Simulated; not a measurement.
## Charge transition levels of Be started in the widest void in zincblende BN

Supercell of 65 atoms (a = 7.212 Å, b = 7.212 Å, c = 7.212 Å, α = 90.00°, β = 90.00°, γ = 90.00°), the single k point (¼, ¼, ¼) without its symmetry partners, the program with PAW and plane waves, without spin–orbit coupling. Each charge state was relaxed with PBEsol; other functionals are single points on PBEsol atoms; where several starts ran, each row takes the lowest. The valence top and gap of the host come from its small cell on a dense mesh, with the band extrema sought between the mesh points, lined up by the mean potential. Energies hold the monopole and alignment terms (assumed dielectric constant 7.1) and put the Fermi level at the host's valence top.

PBEsol (host gap 4.30 eV):

| charge | energy less that of q = +2 (eV) | moment (μB) | nearest atoms to the placed atom or the middle of the vacant sites (Å) |
| --- | --- | --- | --- |
| +2 | 0.000 | 0 (no spin) | B 1.72, B 1.72, B 1.72, B 1.72 |
| +1* | 4.086 | 1.0 | B 1.72, B 1.72, B 1.74, B 1.74 |
| 0 | 6.680 | 0 (no spin) | N 1.52, N 1.68, B 1.69, N 1.70 |
| −1* | 11.725 | 1.0 | N 1.51, B 1.61, N 1.66, N 1.67 |

Problem. Where do the PBEsol transition levels lie? A level (q/q′) is [E(q′) − E(q)]/(q − q′).

Solution. Among the charges computed, from the valence top: (+2/0) at 3.34 eV; (0/−1) at 5.05 eV (with a starred state), above the gap.

Problem. With a host gap of 5.80 eV, estimate where HSE06 puts the levels of the charges +2, 0, −1.

Solution. Among the charges computed, from the valence top: (+2/0) at 4.27 eV, across charges that are missing here (it is a level only if those are never the lowest); (0/−1) at 6.30 eV, above the gap.

HSE06 (host gap 5.80 eV):

| charge | energy less that of q = +2 (eV) | moment (μB) | nearest atoms to the placed atom or the middle of the vacant sites (Å) |
| --- | --- | --- | --- |
| +2 | 0.000 | 0 (no spin) | B 1.72, B 1.72, B 1.72, B 1.72 |
| 0 | 8.540 | 0 (no spin) | N 1.52, N 1.68, B 1.69, N 1.70 |
| −1 | 14.840 | 1.0 | N 1.51, B 1.61, N 1.66, N 1.67 |

* the charge sits partly or wholly in a band of the host, so this cell can't place a level with this state, and a match or miss with it says little.

A level within a few tenths of an eV of an edge may be shallow, or near the edge only because that functional's gap is too small. A cell of this size at one k point can't place a shallow carrier.

Semilocal functionals tend to spread a hole or an electron that a hybrid traps, and a hybrid on PBEsol atoms lacks the distortion that traps it.

Each state relaxed from few starts and may have missed a lower structure; the structure can change with the charge, also beyond the atoms listed.

By PBEsol the host's top filled band at this k point lies 0.38 eV below the valence top and its lowest empty band 1.15 eV above the conduction edge. A charge in those bands shifts the levels by as much, and the point-charge term doesn't apply to it.

A level outside the gap means that one of its two charge states isn't stable for a Fermi level in the gap, in this cell.

Timing: 13 of the runs behind this (inputs of 2 to 65 atoms) needed 0.5 s to 12 min of wall time each (median 19 s), on 7 to 8 threads of Arm Neoverse V2 (where recorded), plus one NVIDIA GB200 or GB300 GPU for 4 of the runs. For example: PBEsol single point (3 runs, 2 to 12 atoms), 0.5 to 3.6 s each on 7 to 8 threads, plus one NVIDIA GB300 GPU for one of the runs; PBEsol relaxation (3 runs, 65 atoms), 12 s to 1.9 min each on 7 to 8 threads, plus one NVIDIA GB200 GPU for one of the runs; HSE06 single point (6 runs, 2 to 65 atoms), 9.2 s to 12 min each on 7 to 8 threads, plus one NVIDIA GB200 or GB300 GPU for 2 of the runs. Launch command of the longest: `dft run in.yaml --threads 8 --pin off --max-ram 118750MiB --runs-dir r --events-out ev --progress --plain --backend cuda --devices 0,`. Each time covers all that its run computed. Some machines were shared with other jobs. The program was a development build.
